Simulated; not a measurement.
The calculation used an electronic-structure code, DFT PBE, scalar-relativistic, plane waves, PAW. All cells share a 420 eV cutoff and Γ-centred k meshes spaced at most about 0.3 Å⁻¹ (about 0.25 or finer for metals, 2π included). No spin polarisation in the final relaxations.

These are static total energies at zero pressure. All come from trial cells, and lower structures may exist.

Question: Order these relaxed structures of Zn2SiN by energy, lowest first, with the energy over the lowest of them.
A.

```xyz
4
Lattice="5.1021 0.0000 0.0000 0.0000 5.1021 0.0000 0.0000 0.0000 3.3826" Properties=species:S:1:pos:R:3 pbc="T T T"
Zn    0.0000    2.5511    1.6913
Zn    2.5511    0.0000    1.6913
Si    0.0000    0.0000    1.6913
N     0.0000    0.0000    0.0000
```

B.

```xyz
4
Lattice="3.1123 0.0000 0.0000 -1.5561 2.6953 0.0000 0.0000 0.0000 6.3953" Properties=species:S:1:pos:R:3 pbc="T T T"
Zn    0.0000    1.7969    1.1160
Zn    1.5561    0.8984    5.2793
Si    0.0000    0.0000    3.1976
N     0.0000    0.0000    0.0000
```

C.

```xyz
4
Lattice="3.0181 0.0000 0.0000 0.0000 3.0181 0.0000 0.0000 0.0000 6.5616" Properties=species:S:1:pos:R:3 pbc="T T T"
Zn    1.5090    0.0000    4.5131
Zn    0.0000    1.5090    2.0485
Si    1.5090    1.5090    0.0000
N     0.0000    0.0000    3.2808
```

D.

```xyz
4
Lattice="3.4061 0.0000 0.0000 0.0000 3.4061 0.0000 0.0000 0.0000 4.8007" Properties=species:S:1:pos:R:3 pbc="T T T"
Zn    0.0000    0.0000    2.4004
Zn    1.7030    1.7030    0.0000
Si    0.0000    0.0000    0.0000
N     1.7030    1.7030    2.4004
```

Answer: C (0 meV/atom), B (44 meV/atom), A (240 meV/atom), D (504 meV/atom). Forms: C P-4m2; B P-3m1; A P4/mmm; D P4/mmm. Counting Si or Zn atoms around N (for each partner element, those within 1.25 times its shortest distance or 1.15 times the sum of covalent radii, where it is the nearest in units of that sum or under 1.3; the shortest distance is added where it exceeds 1.18 times the sum of covalent radii): C has N 4; B has N 6; A has N 2; D has N 6 from 2.4 Å. Even the lowest lies +0.41 eV/atom against the elements.

In P-4m2, P-3m1, P4/mmm at 22.0 Å³/atom, P4/mmm at 13.9 Å³/atom an odd number of electrons in the primitive cell allows no gap without spin; a larger cell or a magnetic state could open one. Cells relaxed within their symmetry can be saddle points. Some types were kept out of the candidates beforehand, so the set may lack a known form.

Time and hardware: 4 of the runs behind this (PBE cell relaxation; inputs of 4 atoms) took 3.2 to 7 min of wall time each, on one thread of Intel Xeon at 2.5 GHz (Skylake/Cascade Lake). Launch command: `dft run input.yaml --threads 1 --pin off --max-ram 2560MiB --backend cpu --events-out ev --progress --plain --runs-dir out`. The hosts were shared, so the times are rough. The program was a development build.
